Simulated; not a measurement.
**GaSnO$_{3}$: single run**

Input:

```yaml
crystal:
  lattice:
    - [1.60797549, 2.8724764, 0.01236238]
    - [-1.6891148, 2.91932245, 0.0289997]
    - [-0.06051419, 0.08685603, 12.14067039]
  atoms:
    - { symbol: O, position: [0.332692, 0.304388, 0.084246] }
    - { symbol: O, position: [0.7137, 0.630619, 0.59761] }
    - { symbol: O, position: [0.360234, 0.377862, 0.409436] }
    - { symbol: O, position: [0.528059, 0.710119, 0.906792] }
    - { symbol: O, position: [0.024293, 0.958811, 0.244592] }
    - { symbol: O, position: [0.975351, 0.028502, 0.748776] }
    - { symbol: Ga, position: [0.277801, 0.336377, 0.27945] }
    - { symbol: Ga, position: [0.648094, 0.638014, 0.749764] }
    - { symbol: Sn, position: [0.053655, 0.971965, 0.02925] }
    - { symbol: Sn, position: [0.931912, 0.998301, 0.515961] }
kpoints:
  mp_grid: { grid: [6, 6, 2], shift: [0.0, 0.5, 0.5] }
magnetization:
  spin_polarized: false
scf:
  occupations: { method: fermi_dirac }
  mixing: { algorithm: broyden, beta: 0.7 }
hamiltonian:
  pseudopotentials: { kind: paw }
  xc: r2scan
basis:
  ecutwfc: 500
output:
  forces: true
  stress: true
  eigenvalues: true
  write_density: true
  write_potential: true
  elf: true
  volumetric_format: npy
```

Run with:

```bash
dft run input.yaml --threads 1 --pin off --max-ram 2560MiB --backend cpu --events-out ev --progress --plain --runs-dir out
```

Origin of the cell: a known structure type with other elements, at an estimated volume, so it need not be a known compound.

The smearing width isn't typed, so it takes its default of 0.1 eV.

Output (shortened):

```
SCF iter   1: F=—  HF=-23066.324677 eV  Δρ=1.43e-2  dr2=6.43e-1  dr2_τ=4.74e-1  defer=40
SCF iter   2: F=—  HF=-23066.495353 eV  Δρ=6.54e-3  dr2=6.33e-2  dr2_τ=3.12e-3  defer=88  κ⁻¹=1.0e0(r=1)
SCF iter   3: F=—  HF=-23066.488853 eV  Δρ=3.34e-3  dr2=1.25e-2  dr2_τ=7.66e-4  defer=88  κ⁻¹=5.4e-2(r=2)
SCF iter   4: F=—  HF=-23066.485797 eV  Δρ=1.70e-3  dr2=3.83e-3  dr2_τ=8.46e-5  defer=88  κ⁻¹=9.0e-3(r=3)
SCF iter   5: F=—  HF=-23066.484654 eV  Δρ=9.28e-4  dr2=1.37e-3  dr2_τ=2.13e-5  defer=88  κ⁻¹=9.7e-4(r=4)
SCF iter   6: F=—  HF=-23066.484412 eV  Δρ=4.93e-4  dr2=2.87e-4  dr2_τ=1.81e-5  defer=88  κ⁻¹=6.7e-4(r=5)
SCF iter   7: F=—  HF=-23066.484328 eV  Δρ=1.13e-4  dr2=1.93e-5  dr2_τ=1.09e-6  defer=88  κ⁻¹=4.0e-5(r=6)
SCF iter   8: F=—  HF=-23066.484331 eV  Δρ=4.42e-5  dr2=3.63e-6  dr2_τ=1.37e-7  defer=88  κ⁻¹=5.5e-6(r=7)
SCF iter   9: F=—  HF=-23066.484331 eV  Δρ=2.19e-5  dr2=7.43e-7  dr2_τ=1.76e-8  defer=88  κ⁻¹=8.5e-7(r=8)
SCF iter  10: F=—  HF=-23066.484331 eV  Δρ=9.73e-6  dr2=1.28e-7  dr2_τ=6.52e-9  defer=88  κ⁻¹=4.7e-6(r=8)
SCF iter  11: F=-23066.484331 eV  HF=-23066.484331 eV  Δρ=3.72e-6  dr2=1.24e-8  dr2_τ=6.44e-10
SCF 1 converged in 11 iterations: F = -23066.484331 eV  dr2 = 1.24e-8
SCF converged after 11 iterations
Stability not checked: this state was not tested for a lower state beside it, because the mixer in use, unlike msr1, does not test its closes by its own steps (another_mixer; see scf.mixing.algorithm and scf.lower_state_search)
Free energy (F): -23066.484331 eV
Harris-Foulkes:  -23066.484331 eV  (|F-HF|=1.34e-8)
Internal energy: -23066.409241 eV  (E = F + TS)
E sigma→0 (E₀):  -23066.446786 eV
Entropy (-TS):   -0.075091 eV (-7.509 meV/atom)
Fermi energy:    12.822103 eV
--- Per-component energies (eV) ---
  E_band       = -175.865480
  E_kinetic    = 1683.687222
  E_local      = -7051.898292  (includes V_loc(G=0)·N_el)
  E_nonlocal   = 1094.843521
  E_hartree    = 3421.940015
  E_xc         = -1315.290107
  E_vxc        = -962.426371  (∫ρ·V_xc dr)
  E_paw        = -13313.635956  (= ΣΔE_a)
  E_vpaw       = -1843.007602  (= ΣTr[D̂ρ^β])
  E_aug_tail   = 0.006185  (compensation charges beyond the density's cutoff)
  E_vtau       = 59.051081  (kinetic-family band-sum trace: ∫τ·v_τ [+ j·A + Jᵃ·Aᵃ] dr)
  E_ewald      = -7586.034682
  E_core_change = -0.027145  (= ΣΔE_core)
  E_smearing   = -0.075091  (= −TS)
  Σ components = -23066.484331   (vs F -23066.484331, Δ=0.00e0)
--- Forces (eV/Å), atoms counted from 1 ---
  atom   1  O      0.175870     2.180736     1.978574
  atom   2  O     -0.598598    -0.873633    -0.013773
  atom   3  O      0.157331     0.739462     5.243537
  atom   4  O      1.458053     0.674240     1.648946
  atom   5  O     -1.309533     0.105756    -0.641909
  atom   6  O      1.581824    -2.155843    -0.610706
  atom   7  Ga     1.059603    -1.067556    -6.230137
  atom   8  Ga    -2.064477     1.476431     2.341740
  atom   9  Sn    -0.992290    -2.429698    -3.431496
  atom  10  Sn     0.532230     1.350092    -0.284731
  max |Σ_I F_I| component: 4.40e-5 eV/Å
--- Stress (GPa, compression-positive) ---
       20.204053      -3.205903       4.135063
       -3.205892      20.474983       3.156578
        4.135066       3.156575      29.392994
  P = ⅓ Tr σ = 23.3573 GPa (233.573 kbar)
```

Caveats: no spin, though holes on the anions or broken bonds may carry moments; the given cell is far from equilibrium, with atoms too close or a volume far off; the k mesh is coarse if the cell is a metal.

Time: 61 s on 1 thread of Intel(R) Xeon(R) Platinum 8375C CPU @ 2.90GHz (Ice Lake), on a shared host, peak memory 0.72 GiB, from the program's own first density.
